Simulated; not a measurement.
Theory: DFT PBE, scalar-relativistic, plane waves, PAW. Several structures of Te2O were relaxed, and the powder pattern of one of them was computed from 10° to 70° in 2θ (λ = 1.5406 Å; lines under 1 % are left out).

Cu Kα1 powder pattern (kinematic, no thermal factors).
| 2θ (°) | relative intensity |
| --- | --- |
| 18.40 | 6 |
| 26.33 | 22 |
| 32.32 | 100 |
| 37.31 | 8 |
| 46.24 | 25 |
| 46.47 | 28 |
| 50.38 | 3 |
| 54.19 | 3 |
| 57.34 | 4 |
| 57.73 | 19 |
| 61.04 | 11 |
| 64.16 | 6 |
| 67.64 | 8 |

Task: Which structure gives it?
A. Space group R3m (No. 160), trigonal, a = 3.766 Å, c = 18.806 Å. Te on its first site is surrounded by 3 O at 2.32 Å and 3 Te at 2.94 Å; Te on its second site has 3 Te at 2.94 Å; O has 3 Te at 2.32 Å.
B. Space group P6/mmm (No. 191), hexagonal, a = 3.370 Å, c = 7.204 Å. Te is surrounded by 1 O at 2.04 Å; O is surrounded by 2 Te at 2.04 Å.
C. Space group P-3m1 (No. 164), trigonal, a = 3.905 Å, c = 4.817 Å. Te has 3 O at 2.69 Å and 3 Te at 2.94 Å; O is surrounded by 6 Te at 2.69 Å.
D. Space group F-43m (No. 216), cubic, a = 6.678 Å. Te on its first site is surrounded by 4 O at 2.89 Å and 4 Te at 2.89 Å; Te on its second site has 4 Te at 2.89 Å and 6 O at 3.34 Å; around O lie 4 Te at 2.89 Å and 6 Te at 3.34 Å (long against covalent radii, as for large ions).

Result: C. Its strongest line, at 2θ = 32.32°, has d = λ/(2 sin θ) = 2.768 Å and is the (1 0 1) reflection of the conventional P-3m1 cell with a = 3.905 Å, c = 4.817 Å. The others have their strongest lines at 33.4° (A); 30.6° (B); 38.1° (D).

The cells needn't be stable.
